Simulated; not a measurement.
Relaxed sheet of InBiH₂ (a trial structure of the chair type):

```
In Bi H
1.0
     4.83441    0.00000    0.00000
    -2.41720    4.18672    0.00000
     0.00000    0.00000   32.00000
In Bi H
1 1 2
Direct
  0.33333 0.66667 0.51360
  0.66667 0.33333 0.48616
  0.33333 0.66667 0.56818
  0.66667 0.33333 0.43019
```

Method: DFT PBE+D3(BJ), scalar-relativistic, plane waves, PAW. Cutoff 420 eV; k points 9×9×1 on the computed 4-atom cell (Γ-centred); Gaussian smearing, width 0.02 eV; no spin polarisation. The sheet is isolated along c (Coulomb cut-off).

Atoms relax at each strain; stress is positive in compression. Unstrained: gap 0.32 eV, thickness 4.416 Å.

Under biaxial strain:

| strain (%) | ΔE (meV/cell) | σxx (N/m) | σyy (N/m) | gap | thickness (Å) |
| --- | --- | --- | --- | --- | --- |
| -4 | 63.8 | 1.36 | 1.36 | 0.54 eV | 4.520 |
| -2 | 15.6 | 0.63 | 0.63 | 0.43 eV | 4.467 |
| +2 | 14.0 | -0.54 | -0.54 | 0.23 eV | 4.370 |
| +4 | 54.1 | -0.99 | -0.99 | 0.15 eV | 4.329 |
| +7 | ? | ? | ? | ? | ? |

Task: Fill in the missing row.

Result: ΔE (meV/cell): 156.0, σxx (N/m): -1.53, σyy (N/m): -1.53, gap: 0.05 eV, thickness (Å): 4.275.

Spin-orbit coupling is left out, which matters for the bands of heavy elements. An odd mesh misses points on the zone edge, so a gap read on it can be too wide. Gaps are read on the k points sampled, so a band crossing between them can be missed.

Wall-clock times with 4 atoms in the input, where recorded: PBE+D3(BJ) relaxation (5 runs), 98 s to 1.9 min each; PBE+D3(BJ) cell relaxation, 2.4 min. They ran on one thread (processor not recorded). The times give a sense of scale, and aren't a controlled comparison. The program was a development build.
